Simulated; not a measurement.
An input (plane waves, PAW) for ZrAs in the antiNiAs structure that has something wrong with it:

```yaml
crystal:
  lattice:
    - [3.764619984193, 0.0, 0.0]
    - [-1.882309992097, 3.260256541906, 0.0]
    - [0.0, 0.0, 6.6958771219]
  atoms:
    - { symbol: Zr, position: [0.3333333333333, 0.6666666666667, 0.25] }
    - { symbol: Zr, position: [0.6666666666667, 0.3333333333333, 0.75] }
    - { symbol: As, position: [0.0, 0.0, 0.0] }
    - { symbol: As, position: [0.0, 0.0, 0.5] }
basis:
  ecutwfc: 420
  ecutrho_ratio: 4
kpoints:
  mp_grid: { grid: [10, 10, 6] }
hamiltonian:
  xc: pbe
  hubbard: { sites: [{ species: Zr, l: f, u_eff: 30.0 }] }
scf:
  occupations: { method: gaussian, width: 0.05 }
  max_iter: 100
output:
  forces: true
  stress: true
```

Launched as:
```sh
dft run input.yaml --threads 2 --pin off --max-ram 2662MiB --backend cpu --events-out ev --progress --plain --runs-dir out
```

Question: What is wrong with it?

Answer: A U on a shell that isn't there. Against the sound input: hamiltonian.hubbard: {"sites": [{"species": "Zr", "l": "f", "u_eff": 30.0}]} (the cap on iterations is only a precaution).

What the program printed:

```
Error: inconsistent input (hamiltonian.hubbard.sites[].l, hamiltonian.hubbard.sites[].shell): the file of Zr doesn't list 4f, and it can't be added: PBE doesn't bind the shell 4f of the free atom, whose level lies at +1.03 eV. Type an atom or ion with it (hamiltonian.pseudopotentials.projection_atoms), take another file or name another shell
```

The input was refused before any iteration. Cost: 0.1 s on 2 threads of Arm Neoverse V2, on a shared host, peak memory 0.086 GiB. The run before the change (PBE, 420 eV, 10×10×6 mesh) gave:

| run | P (GPa) | gap on the mesh (eV) | cell moment (μB) | largest force component (eV/Å) |
| --- | --- | --- | --- | --- |
| sound | 0.0 | metal | – | 0.000 |

The structure was built from a prototype; whether the compound forms in it isn't claimed.
